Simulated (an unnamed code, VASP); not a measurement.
## InSe in VASP and in the unnamed code

```
In Se
1.0
    -0.00673    3.03312    2.99864
     3.00890    0.00033    2.99157
     3.00818    3.02533    0.00106
In Se
1 1
Direct
  0.98839 0.01880 0.98379
  0.49035 0.51753 0.48538
```

Alike in both runs: functional r2SCAN; k mesh 5 × 5 × 5; occupations fermi-dirac, width 0.011 eV; no spin polarisation.

The unnamed code relaxed the structure, and its values are those at the end. VASP's run is a single point on that final structure, the one shown.

|  | VASP | unnamed code |
| --- | --- | --- |
| version | VASP 6.6.1 | unnamed code |
| potentials or method | VASP PAW PBE potentials, release 64 (In_d, Se) | PAW plane waves |
| plane-wave cutoff (eV) | 520 | 500 |
| valence electrons in the cell | 19 | 29 |

|  | VASP | unnamed code | unnamed code less VASP |
| --- | --- | --- | --- |
| pressure (GPa) | -3.4 | -3.4 | -0.03 |

The two sets of potentials don't hold the same shells in valence. The unnamed code warned: «stress_scf_threshold_loose».

Caveats: the k mesh is coarse (spacing up to 0.36 Å⁻¹), so the values aren't converged; the PAW data sets were made with another functional, which shifts forces and pressure a little (VASP).

Time and hardware:

|  | VASP | unnamed code |
| --- | --- | --- |
| wall time | not given | 43 s |
| run on | 1 core | 2 threads |
| processor | Intel Xeon Platinum 8488C (Sapphire Rapids) | Arm Neoverse V2 |
| launch command | `mpirun -np 1 vasp_std > vasp.out` | `dft run input.yaml --threads 2 --pin off --max-ram 3584MiB --backend cpu --events-out ev --progress --plain --runs-dir out` |

Each time is that of a single run on a host shared with other jobs, which can slow it. The unnamed code's time covers its whole relaxation, of 3 steps. The unnamed code was a development build. These times show the scale of the cost.
